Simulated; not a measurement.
**Relaxing germanium (simple cubic)**

Method: DFT, RPBE, plane waves (420 eV) with PAW, scalar-relativistic. (PAW data from PBE, frozen cores regenerated.)

k-point mesh 11×11×11, Fermi-Dirac smearing 0.1 eV, no spin polarisation. Cell and atoms relax.

Starting structure:

```
CELL_PARAMETERS angstrom
2.74915 0.00000 0.00000
0.00000 2.74915 0.00000
0.00000 0.00000 2.74915
ATOMIC_POSITIONS crystal
Ge 0.00000 0.00000 0.00000
```

Q: What cell does the relaxation end in?

A: Pm-3m with a = 2.737 Å; 20.49 Å³ per atom against 20.78 at the start (-1.4 %).

Q: How much energy does the relaxation gain?

A: 0.7 meV per atom.

Path of the relaxation (the plane waves are chosen anew near the end, which can shift the energy a little):

```json
{"step": "0", "E − E(final) (meV/atom)": "0.74", "V (Å³/atom)": "20.778", "P (GPa)": "-0.82", "max force (eV/Å)": "0.000"}
{"step": "1", "E − E(final) (meV/atom)": "-0.04", "V (Å³/atom)": "20.452", "P (GPa)": "0.12", "max force (eV/Å)": "0.000"}
{"step": "2", "E − E(final) (meV/atom)": "-0.05", "V (Å³/atom)": "20.493", "P (GPa)": "0.00", "max force (eV/Å)": "0.000"}
{"step": "3", "E − E(final) (meV/atom)": "0.00", "V (Å³/atom)": "20.493", "P (GPa)": "0.00", "max force (eV/Å)": "0.000"}
```

The RPBE relaxation behind this took 1.8 s of wall time on 2 threads of Arm Neoverse V1. The host was shared, and the program was a development build.
